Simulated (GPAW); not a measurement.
# free-standing square Cr monolayer, spacing 2.56 A: a ladder in the smearing

Wanted: the cheapest choice of the smearing that holds the magnetic results of free-standing square Cr monolayer, spacing 2.56 A.

Method: LDA; plane waves with GPAW's PAW setups, scalar-relativistic, in GPAW 26.7.0.

### Step 1. The structure

The cell holds 1 atom: 1 Cr. Its edges and angles: a = 2.560 Å, b = 2.560 Å, c = 14.000 Å, α = 90.0°, β = 90.0°, γ = 90.0°. model lattice. Vacuum lies along c.

### Step 2. Rung 1 (width 0.4 eV), start ferro +

A wide smearing converges easily but acts like a high temperature on the moments; each rung narrows it.

Contents of order1.py:

```python
import json
import numpy as np
from ase import Atoms
from ase.parallel import paropen, parprint
from gpaw import GPAW

atoms = Atoms(['Cr'],
    cell=[[2.56, 0.0, 0.0],
         [0.0, 2.56, 0.0],
         [0.0, 0.0, 14.0]],
    scaled_positions=[[0.0, 0.0, 0.5]],
    pbc=True,
    magmoms=[2.5])
atoms.calc = GPAW(mode={'name': 'pw', 'ecut': 550},
    xc='LDA',
    kpts={'size': (10, 10, 1), 'gamma': True},
    occupations={'name': 'fermi-dirac', 'width': 0.4},
    convergence={'density': 1e-05, 'energy': 1e-05},
    maxiter=200,
    txt='order1.txt')
e = atoms.get_potential_energy(force_consistent=True)
res = {'free_energy': e, 'energy_sigma0': atoms.get_potential_energy(), 'fermi_energy': atoms.calc.get_fermi_level()}
res['moments'] = atoms.get_magnetic_moments().tolist()
res['total'] = atoms.get_magnetic_moment()
parprint('site moments (muB):', np.round(res['moments'], 3))
parprint(f"total moment: {res['total']:.3f} muB")
parprint(f'free energy: {e:.6f} eV')
atoms.calc.write('order1.gpw')
with paropen('results.json', 'w') as f:
    json.dump(res, f)
```

Launch:

```
OMP_NUM_THREADS=1 python3 order1.py > order1.log
```

What it wrote:

```text
site moments (muB): [1.87]
total moment: 2.253 muB
free energy: -7.678263 eV

--- order1.txt ---
Input parameters:
  mode=PW(ecut=550),
  convergence={'density': 1e-05, 'energy': 1e-05},
  kpts=MonkhorstPack(size=(10, 10, 1), gamma=True),
  maxiter=200,
  occupations=Occupations(name='fermi-dirac', width=0.4),
  xc=XC(name='LDA')

Diagonalizing LCAO Hamiltonian
Converting LCAO to pw mode
   .-----.
  /|     |
 * |     |
 | |     |
 | |     |
 | |     |
 | |     |
 | |     |
 | |     |
 | |     |
 Cr|     |
 | |     |
 | |     |
 | |     |
 | |     |
 | |     |
 | |     |
 | .-----.
 |/     /
 *-----*

Atoms  # Å, Bohr magnetons
|   | symbol |        x |        y |        z |    initial magnetic moments |
|---|--------|----------|----------|----------|-----------------------------|
| 0 |     Cr | 0.000000 | 0.000000 | 7.000000 | ( 0.0000,  0.0000,  2.5000) |

Unit cell  # Å
| periodic |        x |        y |         z |   lengths |    angles |
|----------|----------|----------|-----------|-----------|-----------|
|      yes | 2.560000 | 0.000000 |  0.000000 |  2.560000 | 90.000000 |
|      yes | 0.000000 | 2.560000 |  0.000000 |  2.560000 | 90.000000 |
|      yes | 0.000000 | 0.000000 | 14.000000 | 14.000000 | 90.000000 |

Number of symmetries: 16

BZ-sampling:
  Number of BZ points: 100
  Number of IBZ points: 21

  Monkhorst-Pack size: [10, 10, 1]
  Monkhorst-Pack shift: [0.05, 0.05, 0.0]

Plane wave coefficients: 2718
Cutoff: 550.0 eV

Spin-components: 2 (collinear spins)
Bands:           9
Projectors:      6
Spin-degeneracy: 1
Datatype:        complex128

Parallelization:
  kpt:    1
  domain: 1
  band:   1

Density:
  Valence electrons: 6.0
  Components: 2
  Grid points: [14 14 80]
  Charge: 0.0  # |e|

Potential:
  Grid points: [14 14 80]

[... setups left out ...]
Reference energy: -28526.683362  # eV

eigensolver:
  PPCG
  Converge bands: occupied
  niter=2

density mixing:
  MSR1-Mixer
  Pratt-step length: 0.05
  Maximum mixing coefficient: 0.75
  Old densities: 10
  SVD Regularization: 0.005
  Good broyden scale: 1.0
  Trust region scale: 1.0
  Backstep threshold: 4.0
  History deletion threshold: 6.0
  Fourier metric: weight=20.0, sigma=0.015

occupation numbers:
  Fermi-Dirac:
    width: 0.4000  # eV

poisson solver:
  ecut: 4400.0  # eV

xc functional:
  name: None

convergence criteria:
- Maximum integral of absolute [dens]ity change: 1e-05 electrons / valence electron
- Maximum [total energy] change in last 3 cyles: 1e-05 eV / valence electron
- Maximum integral of absolute [eigenst]ate change: 4e-08 eV^2 / valence electron
maximum number of iterations: 200

SCF iterations
|iter     |      energy | eigst |  dens |  magmom |
|---------|-------------|-------|-------|---------|
|iter:   1|       0s |   -7.659541 | +0.42 |       |  +2.4965|
|iter:   2|       1s |   -7.429380 | -1.23 | -0.47 |  +2.4915|
|iter:   3|       2s |   -7.000200 | -0.38 | -0.53 |  +2.4020|
|iter:   4|       3s |   -6.965084 | -1.22 | -0.94 |  +2.3318|
|iter:   5|       4s |   -6.980192 | -1.94 | -1.17 |  +2.2667|
|iter:   6|       5s |   -6.987661 | -2.33 | -1.59 |  +2.2334|
|iter:   7|       6s |   -6.991769 | -2.71 | -1.87 |  +2.2167|
|iter:   8|       7s |   -6.992882 | -2.99 | -2.60 |  +2.2199|
|iter:   9|       8s |   -6.993555 | -3.26 | -2.67 |  +2.2276|
|iter:  10|       8s |   -6.994695 | -3.59 | -2.97 |  +2.2423|
|iter:  11|       9s |   -6.995347 | -3.85 | -3.03 |  +2.2536|
|iter:  12|      10s |   -6.995563 | -3.99 | -3.11 |  +2.2565|
|iter:  13|      11s |   -6.995448 | -4.17 | -3.79 |  +2.2546|
|iter:  14|      12s |   -6.995447 | -4.29 | -3.91 |  +2.2544|
|iter:  15|      13s |   -6.995442c| -4.47 | -3.95 |  +2.2542|
|iter:  16|      14s |   -6.995472c| -4.82 | -3.93 |  +2.2546|
|iter:  17|      15s |   -6.995447c| -4.98 | -3.98 |  +2.2541|
|iter:  18|      16s |   -6.995412c| -5.28 | -4.34 |  +2.2535|
|iter:  19|      17s |   -6.995377 | -5.41 | -4.48 |  +2.2530|
|iter:  20|      17s |   -6.995382c| -5.72 | -4.59 |  +2.2531|
|iter:  21|      18s |   -6.995384c| -5.91 | -5.10c|  +2.2532|
|iter:  22|      19s |   -6.995383c| -6.14 | -4.85 |  +2.2531|
|iter:  23|      20s |   -6.995381c| -6.27 | -5.16c|  +2.2531|
|iter:  24|      20s |   -6.995382c| -6.50 | -5.59c|  +2.2531|
|iter:  25|      21s |   -6.995383c| -6.62 | -5.70c|  +2.2531|
|iter:  26|      22s |   -6.995382c| -6.82 | -5.45c|  +2.2531|
|iter:  27|      22s |   -6.995382c| -6.97 | -5.65c|  +2.2531|
|iter:  28|      23s |   -6.995381c| -7.18 | -6.08c|  +2.2531|
|iter:  29|      23s |   -6.995381c| -7.31 | -6.08c|  +2.2531|
|iter:  30|      24s |   -6.995381c| -7.44c| -5.48c|  +2.2531|

Converged in 30 steps
Energy contributions relative to reference atoms: (reference = -28526.683362)

Energy contributions:
  Kinetic:         -11.890172
  Coulomb:           7.640210
  Zero:              0.032056
  External:          0.000000
  Xc:               -2.094594
  Entropy:          -1.365762
  Spinorbit:         0.000000
  ----------------------------
  Free energy:      -7.678263
  Extrapolated:     -6.995381

dipole moment: (-6.215598, -6.215598, 0.000077)  # |e|*Ang

Total magnetic moment: (0.000000, 0.000000, 2.253095)

Local magnetic moments
|        x |        y |        z |
|----------|----------|----------|
| 0.000000 | 0.000000 | 1.870044 |  # Cr   0

Fermi level: -2.596
Eigenvalues  # (at kpt = [0.000, 0.000, 0.000])
| band index |      eig [eV] | occ [0-1] |      eig [eV] | occ [0-1] |
|------------|---------------|-----------|---------------|-----------|
|          0 |        -7.403 |     1.000 |        -6.626 |     1.000 |
|          1 |        -5.106 |     0.998 |        -3.681 |     0.938 |
|          2 |        -4.133 |     0.979 |        -2.503 |     0.442 |
|          3 |        -2.382 |     0.369 |        -1.788 |     0.117 |
|          4 |        -2.208 |     0.275 |        -0.372 |     0.004 |
|          5 |        -2.208 |     0.275 |        -0.372 |     0.004 |
|          6 |        -1.415 |     0.050 |         0.194 |     0.001 |
|          7 |         1.602 |     0.000 |         1.764 |     0.000 |
|          8 |         2.624 |     0.000 |         2.745 |     0.000 |

No gap
No difference between direct/indirect transitions
```

Elapsed: 27 s, on 1 MPI rank of Arm Neoverse V2, shared host; peak memory 0.18 GiB.

Read from the output:

* magnetization: 2.253 μB
* final state: ferromagnetic
* largest moment: 1.870 μB

After 30 cycles the largest moment stands at 1.87 μB.

### Step 3. Rung 1 (width 0.4 eV), start antiferro q=(0,1/2,0) +-

The second start gives the energy difference between the two end states, the quantity that is followed up the ladder. Its q is in fractions of the reciprocal vectors of the first run's cell.

order2.py is the script of step 2 with these lines changed:

```diff
@@ -6,12 +6,13 @@
 
-atoms = Atoms(['Cr'],
+atoms = Atoms(['Cr', 'Cr'],
     cell=[[2.56, 0.0, 0.0],
-         [0.0, 2.56, 0.0],
+         [0.0, 5.12, 0.0],
          [0.0, 0.0, 14.0]],
-    scaled_positions=[[0.0, 0.0, 0.5]],
+    scaled_positions=[[0.0, 0.0, 0.5],
+         [0.0, 0.5, 0.5]],
     pbc=True,
-    magmoms=[2.5])
+    magmoms=[2.5, -2.5])
 atoms.calc = GPAW(mode={'name': 'pw', 'ecut': 550},
     xc='LDA',
-    kpts={'size': (10, 10, 1), 'gamma': True},
+    kpts={'size': (10, 5, 1), 'gamma': True},
     occupations={'name': 'fermi-dirac', 'width': 0.4},
@@ -19,3 +20,3 @@
     maxiter=200,
-    txt='order1.txt')
+    txt='order2.txt')
 e = atoms.get_potential_energy(force_consistent=True)
@@ -27,3 +28,3 @@
 parprint(f'free energy: {e:.6f} eV')
-atoms.calc.write('order1.gpw')
+atoms.calc.write('order2.gpw')
 with paropen('results.json', 'w') as f:
```

Launch:

```
OMP_NUM_THREADS=1 python3 order2.py > order2.log
```

What it wrote:

```text
site moments (muB): [ 2.728 -2.728]
total moment: -0.000 muB
free energy: -15.753713 eV

--- order2.txt ---
Input parameters:
  mode=PW(ecut=550),
  convergence={'density': 1e-05, 'energy': 1e-05},
  kpts=MonkhorstPack(size=(10, 5, 1), gamma=True),
  maxiter=200,
  occupations=Occupations(name='fermi-dirac', width=0.4),
  xc=XC(name='LDA')

Diagonalizing LCAO Hamiltonian
Converting LCAO to pw mode
    .-----.
   /|     |
  / |     |
 *  |     |
 |  |     |
 |  |     |
 |  |     |
 |  |     |
 |  |     |
 |  |     |
 | Cr     |
 Cr |     |
 |  |     |
 |  |     |
 |  |     |
 |  |     |
 |  |     |
 |  .-----.
 | /     /
 |/     /
 *-----*

Atoms  # Å, Bohr magnetons
|   | symbol |        x |        y |        z |    initial magnetic moments |
|---|--------|----------|----------|----------|-----------------------------|
| 0 |     Cr | 0.000000 | 0.000000 | 7.000000 | ( 0.0000,  0.0000,  2.5000) |
| 1 |     Cr | 0.000000 | 2.560000 | 7.000000 | ( 0.0000,  0.0000, -2.5000) |

Number of symmetries: 8

BZ-sampling:
  Number of BZ points: 50
  Number of IBZ points: 18

  Monkhorst-Pack size: [10, 5, 1]
  Monkhorst-Pack shift: [0.05, 0.0, 0.0]

Plane wave coefficients: 5434
Cutoff: 550.0 eV

Spin-components: 2 (collinear spins)
Bands:           12
Projectors:      12
Spin-degeneracy: 1
Datatype:        complex128

Parallelization:
  kpt:    1
  domain: 1
  band:   1

Density:
  Valence electrons: 12.0
  Components: 2
  Grid points: [14 28 80]
  Charge: 0.0  # |e|

Potential:
  Grid points: [14 28 80]

[... setups left out ...]
Reference energy: -57053.366723  # eV

convergence criteria:
[...]
|iter:  37|      85s |  -14.785760c| -7.56c| -4.69 |  -0.0000|
|iter:  38|      86s |  -14.785760c| -7.64c| -4.72 |  -0.0000|
|iter:  39|      88s |  -14.785763c| -7.62c| -4.71 |  -0.0000|
|iter:  40|      90s |  -14.785765c| -7.60c| -4.63 |  -0.0000|
|iter:  41|      91s |  -14.785765c| -8.06c| -5.52c|  -0.0000|

Converged in 41 steps
Energy contributions relative to reference atoms: (reference = -57053.366723)

Energy contributions:
  Kinetic:         -13.929348
  Coulomb:           7.190227
  Zero:              0.051710
  External:          0.000000
  Xc:               -7.130407
  Entropy:          -1.935896
  Spinorbit:         0.000000
  ----------------------------
  Free energy:     -15.753713
  Extrapolated:    -14.785765

dipole moment: (-12.387058, -12.387030, 0.000155)  # |e|*Ang

Total magnetic moment: (0.000000, 0.000000, -0.000002)

Local magnetic moments
|        x |        y |         z |
|----------|----------|-----------|
| 0.000000 | 0.000000 |  2.727638 |  # Cr   0
| 0.000000 | 0.000000 | -2.727639 |  # Cr   1

Fermi level: -2.479
Eigenvalues  # (at kpt = [0.000, 0.000, 0.000])
| band index |      eig [eV] | occ [0-1] |      eig [eV] | occ [0-1] |
|------------|---------------|-----------|---------------|-----------|
|          0 |        -7.058 |     1.000 |        -7.058 |     1.000 |
|          1 |        -5.076 |     0.998 |        -5.076 |     0.998 |
|          2 |        -4.137 |     0.984 |        -4.137 |     0.984 |
|          3 |        -3.898 |     0.972 |        -3.898 |     0.972 |
|          4 |        -3.153 |     0.844 |        -3.153 |     0.844 |
[...]
|          8 |        -1.219 |     0.041 |        -1.219 |     0.041 |
|          9 |        -0.620 |     0.010 |        -0.620 |     0.010 |
|         10 |         0.308 |     0.001 |         0.308 |     0.001 |
|         11 |         0.367 |     0.001 |         0.367 |     0.001 |

No gap
No difference between direct/indirect transitions
```

Wall time 95 s (1 MPI rank); peak memory 0.25 GiB.

Read from the output:

* magnetization: 0 μB
* final state: antiferromagnetic
* largest moment: 2.728 μB

This start lies -198.6 meV a seeded atom from the first; its largest moment is 2.73 μB.

### Step 4. Rung 2 (width 0.2 eV), start ferro +

order1.py is the script of step 2 with these lines changed:

```diff
@@ -16,3 +16,3 @@
     kpts={'size': (10, 10, 1), 'gamma': True},
-    occupations={'name': 'fermi-dirac', 'width': 0.4},
+    occupations={'name': 'fermi-dirac', 'width': 0.2},
     convergence={'density': 1e-05, 'energy': 1e-05},
```

Launch:

```
OMP_NUM_THREADS=1 python3 order1.py > order1.log
```

What it wrote:

```text
site moments (muB): [2.632]
total moment: 3.236 muB
free energy: -7.175910 eV

--- order1.txt ---
Input parameters:
  mode=PW(ecut=550),
  convergence={'density': 1e-05, 'energy': 1e-05},
  kpts=MonkhorstPack(size=(10, 10, 1), gamma=True),
  maxiter=200,
  occupations=Occupations(name='fermi-dirac', width=0.2),
  xc=XC(name='LDA')

Diagonalizing LCAO Hamiltonian
Converting LCAO to pw mode
   .-----.
  /|     |
[...]
|          3 |        -2.442 |     0.649 |        -1.496 |     0.016 |
|          4 |        -2.222 |     0.381 |         0.409 |     0.000 |
|          5 |        -2.222 |     0.381 |         0.409 |     0.000 |
|          6 |        -1.380 |     0.009 |         0.825 |     0.000 |
|          7 |         1.592 |     0.000 |         1.845 |     0.000 |
|          8 |         2.615 |     0.000 |         2.824 |     0.000 |

No gap
No difference between direct/indirect transitions


[key lines of the parts left out:]
Free energy:      -7.175910
Converged in 29 steps
dipole moment: (-6.197524, -6.197524, 0.000077)  # |e|*Ang
Fermi level: -2.319
```

The job ended after 23 s (1 MPI rank; peak memory 0.18 GiB).

This step gave:

```yaml
magnetization: 3.236 μB
final_state: ferromagnetic
largest_moment: 2.632 μB
```

The largest moment moves by +0.76 μB from rung 1, at 0.87 times its CPU time.

### Step 5. Rung 2 (width 0.2 eV), start antiferro q=(0,1/2,0) +-

order2.py is the script of step 3 with these lines changed:

```diff
@@ -17,3 +17,3 @@
     kpts={'size': (10, 5, 1), 'gamma': True},
-    occupations={'name': 'fermi-dirac', 'width': 0.4},
+    occupations={'name': 'fermi-dirac', 'width': 0.2},
     convergence={'density': 1e-05, 'energy': 1e-05},
```

Launch:

```
OMP_NUM_THREADS=1 python3 order2.py > order2.log
```

What it wrote:

```text
site moments (muB): [ 3.146 -3.146]
total moment: -0.000 muB
free energy: -15.115386 eV

--- order2.txt ---
Input parameters:
  mode=PW(ecut=550),
  convergence={'density': 1e-05, 'energy': 1e-05},
  kpts=MonkhorstPack(size=(10, 5, 1), gamma=True),
  maxiter=200,
  occupations=Occupations(name='fermi-dirac', width=0.2),
  xc=XC(name='LDA')

Diagonalizing LCAO Hamiltonian
Converting LCAO to pw mode
    .-----.
[...]
|          3 |        -3.809 |     0.999 |        -3.809 |     0.999 |
|          4 |        -2.850 |     0.917 |        -2.850 |     0.917 |
[...]
|          8 |        -0.881 |     0.001 |        -0.881 |     0.001 |
|          9 |        -0.265 |     0.000 |        -0.265 |     0.000 |
|         10 |         0.642 |     0.000 |         0.642 |     0.000 |
|         11 |         0.825 |     0.000 |         0.825 |     0.000 |

No gap
No difference between direct/indirect transitions


[key lines of the parts left out:]
Free energy:     -15.115386
Converged in 38 steps
dipole moment: (-12.357907, -12.357876, 0.000155)  # |e|*Ang
Fermi level: -2.370
```

Run time: 82 s. Hardware: 1 MPI rank; peak memory 0.25 GiB.

This step gave:

| Quantity | Value |
| --- | --- |
| magnetization | 0 μB |
| final state | antiferromagnetic |
| largest moment | 3.146 μB |

This start lies -381.8 meV a seeded atom from the first, a change of -183.2 meV since rung 1; its largest moment is 3.15 μB.

### Step 6. Rung 3 (width 0.1 eV), start ferro +

order1.py is the script of step 4 with these lines changed:

```diff
@@ -16,3 +16,3 @@
     kpts={'size': (10, 10, 1), 'gamma': True},
-    occupations={'name': 'fermi-dirac', 'width': 0.2},
+    occupations={'name': 'fermi-dirac', 'width': 0.1},
     convergence={'density': 1e-05, 'energy': 1e-05},
```

Launch:

```
OMP_NUM_THREADS=1 python3 order1.py > order1.log
```

What it wrote:

```text
site moments (muB): [2.827]
total moment: 3.500 muB
free energy: -7.053314 eV

--- order1.txt ---
Input parameters:
  mode=PW(ecut=550),
  convergence={'density': 1e-05, 'energy': 1e-05},
  kpts=MonkhorstPack(size=(10, 10, 1), gamma=True),
  maxiter=200,
  occupations=Occupations(name='fermi-dirac', width=0.1),
  xc=XC(name='LDA')

Diagonalizing LCAO Hamiltonian
Converting LCAO to pw mode
   .-----.
  /|     |
[...]
|          3 |        -2.461 |     0.915 |        -1.402 |     0.000 |
|          4 |        -2.199 |     0.440 |         0.662 |     0.000 |
|          5 |        -2.199 |     0.440 |         0.662 |     0.000 |
|          6 |        -1.327 |     0.000 |         1.004 |     0.000 |
|          7 |         1.585 |     0.000 |         1.864 |     0.000 |
|          8 |         2.607 |     0.000 |         2.845 |     0.000 |

No gap
No difference between direct/indirect transitions


[key lines of the parts left out:]
Free energy:      -7.053314
Converged in 26 steps
dipole moment: (-6.191098, -6.191098, 0.000077)  # |e|*Ang
Fermi level: -2.223
```

It took 22 s on 1 MPI rank; peak memory 0.18 GiB.

Numbers from this step:

```yaml
magnetization: 3.500 μB
final_state: ferromagnetic
largest_moment: 2.827 μB
```

The largest moment moves by +0.19 μB from rung 2, at 0.94 times its CPU time.

### Step 7. Rung 3 (width 0.1 eV), start antiferro q=(0,1/2,0) +-

order2.py is the script of step 5 with these lines changed:

```diff
@@ -17,3 +17,3 @@
     kpts={'size': (10, 5, 1), 'gamma': True},
-    occupations={'name': 'fermi-dirac', 'width': 0.2},
+    occupations={'name': 'fermi-dirac', 'width': 0.1},
     convergence={'density': 1e-05, 'energy': 1e-05},
```

Launch:

```
OMP_NUM_THREADS=1 python3 order2.py > order2.log
```

What it wrote:

```text
site moments (muB): [ 3.192 -3.192]
total moment: -0.000 muB
free energy: -14.989028 eV

--- order2.txt ---
Input parameters:
  mode=PW(ecut=550),
  convergence={'density': 1e-05, 'energy': 1e-05},
  kpts=MonkhorstPack(size=(10, 5, 1), gamma=True),
  maxiter=200,
  occupations=Occupations(name='fermi-dirac', width=0.1),
  xc=XC(name='LDA')

Diagonalizing LCAO Hamiltonian
Converting LCAO to pw mode
    .-----.
[...]
|          3 |        -3.779 |     1.000 |        -3.779 |     1.000 |
|          4 |        -2.794 |     0.989 |        -2.794 |     0.989 |
[...]
|          8 |        -0.815 |     0.000 |        -0.815 |     0.000 |
|          9 |        -0.207 |     0.000 |        -0.207 |     0.000 |
|         10 |         0.682 |     0.000 |         0.682 |     0.000 |
|         11 |         0.900 |     0.000 |         0.900 |     0.000 |

No gap
No difference between direct/indirect transitions


[key lines of the parts left out:]
Free energy:     -14.989028
Converged in 36 steps
dipole moment: (-12.354290, -12.354261, 0.000155)  # |e|*Ang
Fermi level: -2.342
```

Elapsed: 77 s, on 1 MPI rank; peak memory 0.25 GiB.

Numbers from this step:

```
magnetization  : 0 μB
final state    : antiferromagnetic
largest moment : 3.192 μB
```

This start lies -441.2 meV a seeded atom from the first, a change of -59.4 meV since rung 2; its largest moment is 3.19 μB.

[end of part 1 of 2]

[Logs and program files are shortened in this print: banners, set-up blocks, solver, clock and traceback lines can be left out without a mark of their own.]

[Logs are printed without paths, hosts, clocks, repeated set-up lines and the standing remarks that a program may print on its own settings, such as how far it seeks lower states.]

[Hosts, paths, dates, database ids (printed as entryN), source tags and the programs' standing remarks are cut or masked in the printed files.]

[Where a cell is said to come from a database of computed structures, the database is the Materials Project.]
